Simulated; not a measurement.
**Structures of ReAu₂: which is lowest?**

Plane-wave DFT with scalar-relativistic PAW potentials, cutoff 420 eV, Γ-centred meshes chosen by cell and gap, Gaussian smearing with energies taken to zero width. Every cell was relaxed (cell and atoms) in a run of its own, within the symmetry of its start. Functional: PBE.

Relaxed structures (starts from databases or built by putting these elements on another compound's sites):
A. I4/mmm, 3 atoms in the computed cell, a = 2.786 Å, c = 12.885 Å; sites (symmetry × multiplicity) Re 4/mmm × 2, Au 4mm × 4; start: built
B. P4/mmm, 3 atoms in the computed cell, a = 4.810 Å, c = 2.669 Å; sites (symmetry × multiplicity) Re 4/mmm × 1, Au mmm. × 2; start: built

Task: Rank them by energy. Could pressure change the order?

Result:
| structure | group | E − E(lowest) (meV/atom) | V (Å³/atom) | gap on mesh (eV) |
| --- | --- | --- | --- | --- |
| A | I4/mmm | 0.0 | 16.67 | 0.00 |
| B | P4/mmm | 157 | 20.59 | 0.00 |

A is lowest, 157 meV/atom under B. The lowest is also the densest of these, so pressure wouldn't bring one of the others in at first order. Other structures may lie lower than all of these, and vibrations aren't counted.

Spin-orbit coupling is left out, which matters for the bands of heavy elements.

Cost: of two timed runs behind this (PBE cell relaxation; inputs of 3 atoms), the shorter needed 2.1 min of wall time and the longer 5.2 min, on one thread of Arm Neoverse V1 or Arm Neoverse V2. Launch command: `dft run input.yaml --threads 1 --pin off --max-ram 2560MiB --backend cpu --events-out ev --progress --plain --runs-dir out`. The hosts were shared with other jobs. The program was a development build.
